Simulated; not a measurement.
**TbO₂: single run**

The command:

```bash
dft run input.yaml --threads 1 --pin off --max-ram 2560MiB --backend cpu --events-out ev --progress --plain --runs-dir out
```

The input file (plane waves):

```yaml
crystal:
  lattice:
    - [2.53969751, 2.53969751, 0.0]
    - [-2.53969751, 2.53969751, 0.0]
    - [0.0, 0.0, 5.07939503]
  atoms:
    - { symbol: Tb, position: [0.0, 0.0, 0.0], spin: 6.5 }
    - { symbol: Tb, position: [0.5, 0.5, 0.5], spin: -6.5 }
    - { symbol: O, position: [0.5, 0.0, 0.25] }
    - { symbol: O, position: [0.0, 0.5, 0.75] }
    - { symbol: O, position: [0.5, 0.0, 0.75] }
    - { symbol: O, position: [0.0, 0.5, 0.25] }
kpoints:
  mp_grid: { grid: [5, 5, 4], shift: [0, 0, 0] }
magnetization:
  spin_polarized: true
scf:
  occupations: { method: gaussian, width: 0.0762 }
  max_iter: 75
hamiltonian:
  pseudopotentials: { kind: paw }
  xc: pbe
  hubbard: { sites: [{ species: Tb, l: f, u_eff: -5.0 }] }
basis:
  ecutwfc: 420
output:
  forces: true
  stress: true
  eigenvalues: true
```

Origin of the cell: a known structure type with other elements, at an estimated volume, so it need not be a known compound.

Output (shortened):

```
Tb: projections on atomic orbitals take those of the free atom [Kr 4d10] 4f9 5s2 5p6 5d0 6s2, of charge +0.00 (hamiltonian.pseudopotentials.projection_atoms); the dataset's partial waves leav […]
O: projections on atomic orbitals take those of the free atom [He] 2s2 2p4, of charge +0.00 (hamiltonian.pseudopotentials.projection_atoms); the dataset's partial waves leave at most 1.9e-8 o […]
Pseudopotentials: kind: paw
Pseudopotential: Tb, paw, valence charge 19, recommended cutoff 420 eV (normal), Tb.paw
Pseudopotential: O, paw, valence charge 6, recommended cutoff 420 eV (normal), O.paw
Functional definition: PBE
  exchange = pbe_x(kappa = kappa, mu = beta*pi^2/3)
  correlation = pbe_c(beta = beta)
Crystal: 6 atoms, lattice volume = 65.525 Å³
Basis set: ecut = 420 eV, 1281 PW (Γ), exchange–correlation on 50×50×72 points (8 copies of the dense FFT grid, shifted against one another)
Bands: 45, of which v1, the nominal top of the filled ones, is band 31 counted from 1 (30 counted from 0)
Symmetry: 16 space group operations
[… 10 lines left out …]
Starting magnetic order: antiferromagnet; a translation exchanges its spin sublattices: spin-degenerate at every k-point
Functional: x = pbe(κ = 0.804, μ = 0.219515), c = pbe(β = 0.066725)
the translation (0.5, 0.5, 0.5) carries every atom to within crystal.symmetry.tolerance of an atom of its element with the starting moment reversed, but both spin channels are solved: the den […]
SCF iter   1: F=—  HF=-22195.818508 eV  Δρ=9.03e-1  dr2=7.89e1  dr2_m=4.70e2  M=-0.000 μB ∫|m|=13.293 μB  defer=9
SCF iter   2: F=—  HF=-22175.371665 eV  Δρ=3.84e-1  dr2=3.36e1  dr2_m=7.92e1  M=0.008 μB ∫|m|=7.174 μB  defer=256
SCF iter   3: F=—  HF=-22175.853056 eV  Δρ=5.21e-1  dr2=3.13e1  dr2_m=1.54e2  M=-0.000 μB ∫|m|=12.969 μB  defer=176
SCF iter   4: F=—  HF=-22170.239096 eV  Δρ=2.63e-1  dr2=2.42e1  dr2_m=1.90e1  M=0.825 μB ∫|m|=8.780 μB  defer=145
[… 67 lines left out …]
SCF iter  72: F=—  HF=-22169.277742 eV  Δρ=1.41e-2  dr2=2.41e-1  dr2_m=1.09e-2  M=0.060 μB ∫|m|=0.439 μB  defer=120
SCF iter  73: F=—  HF=-22169.269179 eV  Δρ=1.25e-2  dr2=7.85e-2  dr2_m=2.97e-2  M=0.068 μB ∫|m|=0.595 μB
SCF iter  74: F=—  HF=-22169.971647 eV  Δρ=2.62e-1  dr2=1.82e2  dr2_m=4.19e-2  M=0.027 μB ∫|m|=0.386 μB  recentre
SCF iter  75: F=—  HF=-22169.267755 eV  Δρ=1.35e-2  dr2=8.20e-2  dr2_m=3.66e-2  M=0.061 μB ∫|m|=0.697 μB
Error: did not converge after 75 iterations: onsite_residual = 1.06e-1 (threshold 1.00e-7), under the density mixer `msr1`, which `scf.mixing.algorithm: auto` chose by the deck's other keys ( […]
Occupation matrices written to <dir>
```

Task: What is wrong with this input?

Result: It holds a negative U: `hamiltonian.hubbard` typed as { sites: [{ species: Tb, l: f, u_eff: -5.0 }] }. No converged result was reached.

Time: 88 s of wall time on 1 CPU thread(s) of a shared host, from the program's own first density.
